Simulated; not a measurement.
The elements of this relaxed trial crystal are hidden behind letters.

```
lattice vectors (Å)
   4.2594   -1.6400    0.0000
   4.2594    1.6400    0.0000
  -0.4246    0.0000    4.8839
fractional positions
X 0.0000 0.0000 0.0000
Z 0.2562 0.2562 0.6515
Z 0.7438 0.7438 0.3485
```

Theory: DFT PBE, scalar-relativistic, plane waves, PAW. Cutoff 420 eV, Γ-centred 16×16×10 mesh (3-atom cell), Gaussian smearing of 0.10 eV, no spin polarisation.

| Quantity | Value |
| --- | --- |
| Space group | C2/m (No. 12) |
| Conventional cell | a = 8.519 Å, b = 3.280 Å, c = 4.902 Å, β = 95.0° |
| Volume per atom | 22.74 Å³ |
| Density | 4.30 g/cm³ |
| Formation energy | +0.06 eV/atom |
| Gap on the 16×16×10 mesh of the 3-atom cell | 0 eV (a metal) |

Energies are uncorrected and count from the elements' standard states at the same level.

Task: X is a p-block element of period 5 and Z is a p-block element of period 3. Which elements are they?

Result: X = In, Z = P, so the formula is InP2. Density times volume gives a mean mass of 4.30 × 22.74/1.6605 = 58.9 u per atom, and this set has 58.9 u. Among the elements that the hints allow, noble gases aside, only these give it. In has 6 P at 2.89–3.05 Å, 2 In at 3.28 Å and 2 P at 3.71 Å; P has 2 P at 2.21 Å, 3 In at 2.89–3.05 Å, 2 P at 3.28 Å and 1 In at 3.71 Å.

An odd number of electrons in the primitive cell allows no gap without spin; a larger cell or a magnetic state could open one. The cell is a metal run without spin; a magnetic state may lie lower. A structure relaxed within its symmetry needn't be a true minimum.

Wall-clock times with 3 atoms in the input, where recorded: PBE single point, 3.2 s; PBE cell relaxation (2 runs), 53 s to 9.4 min each. They ran on one thread of AMD EPYC 7R43 (Zen 3). Launch command: `dft run input.yaml --threads 1 --pin off --max-ram 2560MiB --backend cpu --events-out ev --progress --plain --runs-dir out`. This isn't a like-for-like benchmark. The hosts were shared, so the times are rough. The program was a development build.
